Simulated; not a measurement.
Input, command and steps of a relaxation.

```yaml
crystal:
  lattice:
    - [5.6642661774, 0.0206841955, 0.0211175128]
    - [0.0206841955, 6.6869792967, 0.1069110081]
    - [0.0211175128, 0.1069110081, 6.5816767003]
  atoms:
    - { symbol: Cu, position: [0.0131106155, 0.5527537174, 0.0350403513] }
    - { symbol: Cu, position: [0.9846649816, 0.0307880873, 0.5459049096] }
    - { symbol: Cu, position: [0.2307611909, 0.7053316119, 0.720279744] }
    - { symbol: Cu, position: [0.7875879356, 0.7130170225, 0.7204467704] }
    - { symbol: Ga, position: [0.4635868296, 0.0272146755, 0.5366729389] }
    - { symbol: Ga, position: [0.7552120706, 0.2037060221, 0.2254952412] }
    - { symbol: Ga, position: [0.506612538, 0.4676651744, 0.4680597074] }
    - { symbol: Ga, position: [0.753044414, 0.2895709416, 0.7768013417] }
    - { symbol: W, position: [0.0229443139, 0.9850104603, 0.966583157] }
    - { symbol: W, position: [0.2387667987, 0.2241152567, 0.2109313542] }
    - { symbol: W, position: [0.0061933273, 0.4505739338, 0.4627388922] }
    - { symbol: W, position: [0.2252884543, 0.2854349377, 0.7816591842] }
    - { symbol: Au, position: [0.5274041963, 0.9634185873, 0.9306138808] }
    - { symbol: Au, position: [0.5195838895, 0.528797477, 0.0171245502] }
    - { symbol: Au, position: [0.2351205001, 0.78602323, 0.2977624305] }
    - { symbol: Au, position: [0.7431306338, 0.7878496688, 0.3018635143] }
  symmetry: { detect: false }
basis:
  ecutwfc: 420
kpoints:
  mp_grid: { grid: [4, 3, 3] }
hamiltonian:
  xc: pbe
scf:
  occupations: { method: gaussian, width: 0.1 }
  lower_state_search: "off"
output:
  forces: true
  stress: true
  eigenvalues: true
relax:
  adjacent_minimum: "off"
  f_tol: 0.04
  max_steps: 25
  cell: { stress_tol: 0.3 }
```

```bash
dft run input.yaml --threads 4 --pin off --max-ram 9216MiB --backend cpu --events-out ev --progress --plain --runs-dir out
```

Level of theory: DFT PBE, scalar-relativistic, plane waves, PAW.

Of 5 frames 5 are shown, positions in Å and forces in eV/Å; the SCF threshold varies from step to step. Steps run on the plane waves of an earlier cell, with a Pulay correction in the pressure. The basis is chosen afresh for the last frame, the zero of the energies, and can be on the way; energy and pressure step there, also at an unchanged geometry.

```xyz
16
Lattice="5.6643 0.0207 0.0211 0.0207 6.6870 0.1069 0.0211 0.1069 6.5817" Properties=species:S:1:pos:R:3:forces:R:3 pbc="T T T" step=1 free_energy_over_end_meV_per_atom=2.25 pressure_GPa=0.26
Cu    0.0864    3.7003    0.2900   -0.0150   -0.0310   -0.0050
Cu    5.5896    0.2846    3.6171    0.0650   -0.0230    0.0100
Cu    1.3369    4.7983    4.8209   -0.0200   -0.0530   -0.0340
Cu    4.4911    4.8612    4.8346    0.0010    0.0480   -0.0670
Ga    2.6378    0.2489    3.5449    0.0090   -0.1780    0.0850
Ga    4.2867    1.4019    1.5219   -0.0910    0.1000   -0.0020
Ga    2.8891    3.1878    3.1413   -0.0610    0.1230   -0.0160
Ga    4.2878    2.0350    5.1595   -0.0100    0.0540    0.0430
W     0.1707    6.6906    6.4675    0.2480   -0.0850   -0.1200
W     1.3615    1.5261    1.4173   -0.1520   -0.1390   -0.0050
W     0.0542    3.0626    3.0939    0.1220    0.1310    0.0240
W     1.2985    1.9969    5.1799    0.0530   -0.0740   -0.0030
Au    3.0269    6.5528    6.2391   -0.1840    0.0080    0.1200
Au    2.9544    3.5486    0.1802    0.0180    0.0690   -0.0260
Au    1.3543    5.2928    2.0488    0.0030    0.0640   -0.0400
Au    4.2320    5.3160    2.0867    0.0120   -0.0150    0.0350
16
Lattice="5.6857 0.0321 0.0113 0.0340 6.7071 0.1050 0.0101 0.1059 6.5517" Properties=species:S:1:pos:R:3:forces:R:3 pbc="T T T" step=2 free_energy_over_end_meV_per_atom=0.92 pressure_GPa=-0.09
Cu    0.0918    3.7011    0.2831   -0.0030   -0.0480   -0.0080
Cu    5.6171    0.2967    3.5867    0.0170    0.0010   -0.0190
Cu    1.3353    4.8020    4.7908    0.0240   -0.0550   -0.0240
Cu    4.5077    4.9015    4.7995   -0.0370    0.0610   -0.0370
Ga    2.6472    0.2137    3.5441    0.0410   -0.0480    0.0640
Ga    4.2850    1.4323    1.5090   -0.0360    0.0220   -0.0350
Ga    2.8935    3.2299    3.1163   -0.0220   -0.0170    0.0080
Ga    4.3044    2.0530    5.1317    0.0140    0.0060   -0.0090
W     0.2001    6.6958    6.4164   -0.2450    0.0930   -0.0110
W     1.3382    1.5091    1.4175    0.2110    0.1560   -0.0050
W     0.0682    3.0917    3.0815   -0.0930   -0.0930    0.0210
W     1.3122    1.9904    5.1508    0.0000    0.0770   -0.0820
Au    3.0198    6.5780    6.2384    0.1800    0.0060    0.0610
Au    2.9723    3.5791    0.1668   -0.0480   -0.1130    0.0230
Au    1.3689    5.3195    2.0199   -0.0070   -0.0720    0.0540
Au    4.2652    5.3439    2.0669    0.0050    0.0250   -0.0020
16
Lattice="5.6821 0.0294 0.0081 0.0308 6.7145 0.1013 0.0063 0.1025 6.5419" Properties=species:S:1:pos:R:3:forces:R:3 pbc="T T T" step=3 free_energy_over_end_meV_per_atom=0.20 pressure_GPa=0.00
Cu    0.0853    3.6979    0.2766    0.0020   -0.0210   -0.0090
Cu    5.6163    0.2924    3.5726    0.0140    0.0060   -0.0200
Cu    1.3276    4.8001    4.7806    0.0120   -0.0220    0.0060
Cu    4.4950    4.9099    4.7835   -0.0440    0.0500   -0.0230
Ga    2.6502    0.1978    3.5476    0.0150   -0.0180    0.0380
Ga    4.2805    1.4368    1.5005   -0.0110    0.0010   -0.0050
Ga    2.8848    3.2352    3.1096   -0.0010   -0.0270    0.0140
Ga    4.2975    2.0516    5.1187    0.0070    0.0070   -0.0200
W     0.1857    6.7099    6.4028   -0.0440    0.0420    0.0020
W     1.3504    1.5184    1.4156    0.0260    0.0190    0.0170
W     0.0577    3.0902    3.0745   -0.0150   -0.0160    0.0230
W     1.3091    1.9905    5.1333    0.0000   -0.0210   -0.0560
Au    3.0205    6.5828    6.2388    0.0430    0.0090    0.0190
Au    2.9645    3.5723    0.1633   -0.0040   -0.0090    0.0080
Au    1.3610    5.3176    2.0147    0.0030   -0.0030    0.0050
Au    4.2592    5.3477    2.0559   -0.0040    0.0030    0.0020
16
Lattice="5.6819 0.0271 0.0032 0.0278 6.7213 0.0987 0.0006 0.1002 6.5343" Properties=species:S:1:pos:R:3:forces:R:3 pbc="T T T" step=4 free_energy_over_end_meV_per_atom=0.01 pressure_GPa=0.01
Cu    0.0799    3.6937    0.2686    0.0100   -0.0060   -0.0020
Cu    5.6187    0.2897    3.5551   -0.0010   -0.0030   -0.0100
Cu    1.3175    4.8000    4.7748    0.0080   -0.0030    0.0130
Cu    4.4794    4.9266    4.7675   -0.0320    0.0230   -0.0110
Ga    2.6546    0.1818    3.5520   -0.0010   -0.0010    0.0060
Ga    4.2763    1.4385    1.4957   -0.0020   -0.0030   -0.0040
Ga    2.8797    3.2348    3.1049    0.0100   -0.0110    0.0060
Ga    4.2938    2.0512    5.1049    0.0020    0.0100   -0.0040
W     0.1754    6.7222    6.3921    0.0260    0.0070    0.0110
W     1.3524    1.5212    1.4184   -0.0210   -0.0140    0.0140
W     0.0511    3.0942    3.0713    0.0040    0.0080    0.0090
W     1.3069    1.9853    5.1163    0.0070   -0.0180   -0.0260
Au    3.0165    6.5913    6.2409   -0.0120    0.0050    0.0030
Au    2.9612    3.5710    0.1578    0.0030    0.0120   -0.0020
Au    1.3570    5.3194    2.0071   -0.0090    0.0050   -0.0070
Au    4.2549    5.3494    2.0451    0.0080   -0.0100    0.0050
16
Lattice="5.6819 0.0271 0.0032 0.0278 6.7213 0.0987 0.0006 0.1002 6.5343" Properties=species:S:1:pos:R:3:forces:R:3 pbc="T T T" step=5 free_energy_over_end_meV_per_atom=0.00 pressure_GPa=0.01
Cu    0.0799    3.6937    0.2686    0.0100   -0.0060   -0.0020
Cu    5.6187    0.2897    3.5551   -0.0010   -0.0030   -0.0100
Cu    1.3175    4.8000    4.7748    0.0080   -0.0030    0.0130
Cu    4.4794    4.9266    4.7675   -0.0320    0.0230   -0.0110
Ga    2.6546    0.1818    3.5520   -0.0010   -0.0010    0.0060
Ga    4.2763    1.4385    1.4957   -0.0020   -0.0030   -0.0040
Ga    2.8797    3.2348    3.1049    0.0100   -0.0110    0.0060
Ga    4.2938    2.0512    5.1049    0.0020    0.0100   -0.0040
W     0.1754    6.7222    6.3921    0.0260    0.0080    0.0110
W     1.3524    1.5212    1.4184   -0.0210   -0.0140    0.0140
W     0.0511    3.0942    3.0713    0.0040    0.0080    0.0090
W     1.3069    1.9853    5.1163    0.0070   -0.0180   -0.0260
Au    3.0165    6.5913    6.2409   -0.0120    0.0050    0.0030
Au    2.9612    3.5710    0.1578    0.0030    0.0120   -0.0020
Au    1.3570    5.3194    2.0071   -0.0090    0.0050   -0.0070
Au    4.2549    5.3494    2.0451    0.0080   -0.0100    0.0050
```

The run took 3 min on 4 threads of Arm Neoverse V1, with other jobs on the host, peak memory 1.5 GiB.

The k mesh is coarse. Spin–orbit coupling is left out, which can shift energies with elements as heavy as these.